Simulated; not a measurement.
Input

```yaml
crystal:
  lattice:
    - [2.9942141971, 0.0, 0.0]
    - [-1.4971070985, 2.5930655591, 0.0]
    - [0.0, 0.0, 10.1465507406]
  atoms:
    - { symbol: As, position: [0.0, 1.0, 0.0] }
    - { symbol: As, position: [0.0, 1.0, 0.5] }
    - { symbol: As, position: [0.3333333333, 0.6666666667, 0.25] }
    - { symbol: As, position: [0.6666666667, 0.3333333333, 0.75] }
hamiltonian:
  xc: rpbe
  pseudopotentials:
    kind: paw
    paw:
      As: "pseudopotentials/As.paw"
basis:
  ecutwfc: 420
  fft_grid_basis: typed
kpoints:
  mp_grid: { grid: [14, 14, 4], shift: [0, 0, 0] }
magnetization:
  spin_polarized: false
scf:
  occupations: { method: fermi_dirac, width: 0.1 }
  lower_state_search: "off"
output:
  stress: true
```

Output

```
Engine: dft, x86_64-unknown-linux-gnu
Pseudopotentials: kind: paw
Pseudopotential: As, paw, valence charge 15, recommended cutoff 420 eV (normal) 
Functional definition: RPBE
  parameter kappa = 0.804
  parameter beta = 0.06672455060314922
  exchange = rpbe_x(kappa = kappa, mu = beta*pi^2/3)
  correlation = pbe_c(beta = beta)
Crystal: 4 atoms, lattice volume = 78.780 Å³
Basis set: ecut = 420 eV, 1509 PW (Γ)
Bands: 35, of which v1, the nominal top of the filled ones, is band 30 counted from 1 (29 counted from 0)
Symmetry: 24 space group operations
Space group: P63/mmc (ITA 194), of the structure as read, at distance tolerance 4.3e-5 Å
k-points: 72 of 784
Non-local potential: As, projectors of the file, l = 0: 2, l = 1: 2, l = 2: 3, l = 3: 1
PAW form: soft (Blöchl's): semilocal exchange-correlation on the pseudo side does not see the compensation charge
PAW frozen core: As, regenerated for the run's functional, and the local potential with it (the file was generated under x = pbe(κ = 0.804, μ = 0.2195149727645171), c = pbe(β = 0.06672455060314922))
PAW one-centre angular grid: As, 590 points (default); XC on 64 Gauss nodes
Initial density: superposition of atomic densities (neutral atoms: chi_scale 0, normalization atom), corrected by the library's trained network
Initial wavefunctions: pseudopotential atomic-orbital guess
Functional: x = rpbe, c = pbe(β = 0.06672455060314922)
SCF iter   1: F=—  HF=-19445.775550 eV  |F-HF|=—  |Δ(HF+E_count)|=         —  Δρ=2.29e-3  dr2=2.94e-3  ethr=1.77e-3  ⟨swp⟩=5.4  Hψ=8941  notcnv=0
SCF iter   2: F=—  HF=-19445.774872 eV  |F-HF|=—  |Δ(HF+E_count)|=   6.77e-4  Δρ=1.40e-3  dr2=1.33e-3  ethr=4.89e-6  ⟨swp⟩=2.2  Hψ=4716  notcnv=0
SCF iter   3: F=—  HF=-19445.775101 eV  |F-HF|=—  |Δ(HF+E_count)|=   2.28e-4  Δρ=5.46e-4  dr2=2.44e-4  ethr=2.22e-6  ⟨swp⟩=1.6  Hψ=2755  notcnv=0
SCF iter   4: F=—  HF=-19445.775088 eV  |F-HF|=—  |Δ(HF+E_count)|=   1.32e-5  Δρ=1.21e-4  dr2=7.35e-6  ethr=4.07e-7  ⟨swp⟩=2.5  Hψ=3968  notcnv=0
SCF iter   5: F=—  HF=-19445.775087 eV  |F-HF|=—  |Δ(HF+E_count)|=   3.31e-7  Δρ=1.53e-5  dr2=2.14e-7  ethr=1.23e-8  ⟨swp⟩=2.0  Hψ=4558  notcnv=0
SCF iter   6: F=-19445.775087 eV  HF=-19445.775087 eV  |F-HF|=6.91e-8  |Δ(HF+E_count)|=   6.10e-8  Δρ=6.28e-6  dr2=3.07e-8  ethr=1.67e-10  ⟨swp⟩=4.0  Hψ=9295  notcnv=0
SCF 1 converged in 6 iterations: F = -19445.775087 eV  dr2 = 3.07e-8
SCF converged after 6 iterations
Free energy (F): -19445.775087 eV
Harris-Foulkes:  -19445.775087 eV  (|F-HF|=6.91e-8)
Internal energy: -19445.705525 eV  (E = F + TS)
E sigma→0 (E₀):  -19445.740306 eV
Entropy (-TS):   -0.069562 eV (-17.390 meV/atom)
Fermi energy:    12.107049 eV
--- Per-component energies (eV) ---
  E_band       = -848.691443
  E_kinetic    = 404.482566
  E_local      = -5921.811726  (includes V_loc(G=0)·N_el)
  E_nonlocal   = -2690.354358
  E_hartree    = 3364.990804
  E_xc         = -315.761613
  E_vxc        = -314.687689  (∫ρ·V_xc dr)
  E_paw        = -7357.460467  (= ΣΔE_a)
  E_vpaw       = 943.700772  (= ΣTr[D̂ρ^β])
  E_aug_tail   = 0.000025  (compensation charges beyond the density's cutoff)
  E_ewald      = -6928.854135
  E_core_change = -0.936620  (= ΣΔE_core)
  E_smearing   = -0.069562  (= −TS)
  E_closure    = 0.000000  (closes the sum)
  Σ components = -19445.775087   (vs F -19445.775087, Δ=0.00e0)
--- Stress (GPa, compression-positive) ---
       -0.334640      -0.000000       0.000000
       -0.000000      -0.334640       0.000000
        0.000000       0.000000       0.384582
  P = ⅓ Tr σ = -0.0949 GPa (-0.949 kbar)
```

The RPBE equation of state behind this (4 atoms in its input) took 1.5 s (wall time) on 2 threads of AMD EPYC 9R45 (Zen 5). The host was shared, so the time is rough. The program was a development build.
